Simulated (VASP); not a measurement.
Write the native input for VASP 6.6.1 that does the following.

| Property | Result |
| --- | --- |
| Task | single point |
| Functional | PBE |
| Potentials or basis | VASP PAW PBE potentials, release 64 (Mo_sv, Se) |
| Cutoff | 520 eV |
| k mesh | 6 × 6 × 3 |
| Occupations | gaussian, width 0.05 eV |
| Spin | collinear spin, ferromagnetic start |
| Starting moments | [1.0, 0.0, 0.0] μB |
| Fixed moment | 3 μB |
| Hubbard terms | Mo d U = 5 eV |
| Further INCAR settings | ALGO = Fast; EDIFF = 1e-07; NBANDS = 24 |

The structure of MoSe2 lies in POSCAR:

```
MoSe2
1.0
    3.7492719900      0.0000000000      0.0000000000
   -1.8746360000      3.2469647900      0.0000000000
    0.0000000000      0.0000000000      6.0483538800
Mo Se
1 2
Direct
    0.0000000000      0.0000000000      0.0000000000
    0.3333333333      0.6666666667      0.2520000000
    0.6666666667      0.3333333333      0.7480000000
```

Measurements of this composition are mostly on another form, of space group No. 194.

The input as run:

INCAR

```
PREC = Accurate
ENCUT = 520
EDIFF = 1E-7
ISMEAR = 0
SIGMA = 0.05
LREAL = False
LASPH = True
NELM = 100
ALGO = Fast
ISIF = 2
LWAVE = False
LCHARG = False
ISPIN = 2
MAGMOM = 1 0 0
LORBIT = 11
NUPDOWN = 3
LMAXMIX = 4
LDAU = True
LDAUTYPE = 2
LDAUL = 2 -1
LDAUU = 5 0
LDAUJ = 0 0
LDAUPRINT = 1
GGA = PE
NBANDS = 24
```

KPOINTS

```
Automatic mesh
0
Gamma
  6 6 3
```

Potentials or basis: VASP PAW PBE potentials, release 64 (Mo_sv, Se).

Launch:

```console
$ cat potpaw_PBE.64/Mo_sv/POTCAR potpaw_PBE.64/Se/POTCAR > POTCAR
$ mpirun -np 1 vasp_std > vasp.out
```

It gave:

```
Pressure                                              : 1.8 GPa
Largest force                                         : 0.196 eV/Å
Net moment                                            : 3.00 μB per cell
Site moments                                          : Mo +2.71; Se -0.00 μB
Valence electrons inside the program's atomic spheres : Mo 12.17; Se 3.82
```

Caveat: the moment is held away from its start; this functional lacks dispersion, which binds the layers, so the pressure and a relaxed spacing across them are unreliable; the total moment is fixed, so each spin has its own Fermi level.

It took 35 s on 1 thread of Intel(R) Xeon(R) 6975P-C (Granite Rapids) (shared host), peak memory 0.23 GiB.
